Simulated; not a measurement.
The calculation used an electronic-structure code, DFT PBE, scalar-relativistic, plane waves, PAW. All cells share a 420 eV cutoff and Γ-centred k meshes spaced at most about 0.3 Å⁻¹ (about 0.25 or finer for metals, 2π included). Cells run with spin keep no moment; the others have no spin polarisation.

Temperature and zero-point effects are left out.

**Question.** Which of these relaxed structures of TiAl3N4 is the lowest in energy?
A.

```
CELL_PARAMETERS angstrom
2.90565 0.00000 0.00000
0.00000 2.90565 0.00000
0.00000 0.00000 8.35620
ATOMIC_POSITIONS crystal
Ti 0.00000 0.00000 0.50000
Al 0.00000 0.00000 0.00000
Al 0.50000 0.50000 0.24371
Al 0.50000 0.50000 0.75629
N 0.00000 0.00000 0.24092
N 0.50000 0.50000 0.50000
N 0.00000 0.00000 0.75908
N 0.50000 0.50000 0.00000
```

B.

```
CELL_PARAMETERS angstrom
-2.06659 2.06659 4.14067
2.06659 -2.06659 4.14067
2.06659 2.06659 -4.14067
ATOMIC_POSITIONS crystal
Ti 0.00000 0.00000 0.00000
Al 0.50000 0.50000 0.00000
Al 0.75000 0.25000 0.50000
Al 0.25000 0.75000 0.50000
N 0.74029 0.74029 0.00000
N 0.25971 0.25971 0.00000
N 0.50000 0.00000 0.50000
N 0.00000 0.50000 0.50000
```

**Answer.** A. The other, B, lies 67 meV/atom higher. Forms: A P4/mmm; B I4/mmm. Counting N atoms around Al and Ti (those within 1.25 times the shortest such distance or 1.15 times the sum of covalent radii): A has Ti 6, Al 6; B has Ti 6, Al 6. Both come from invented guesses.

Cells relaxed within their symmetry can be saddle points. Some types were kept out of the candidates beforehand, so the set may lack a known form.
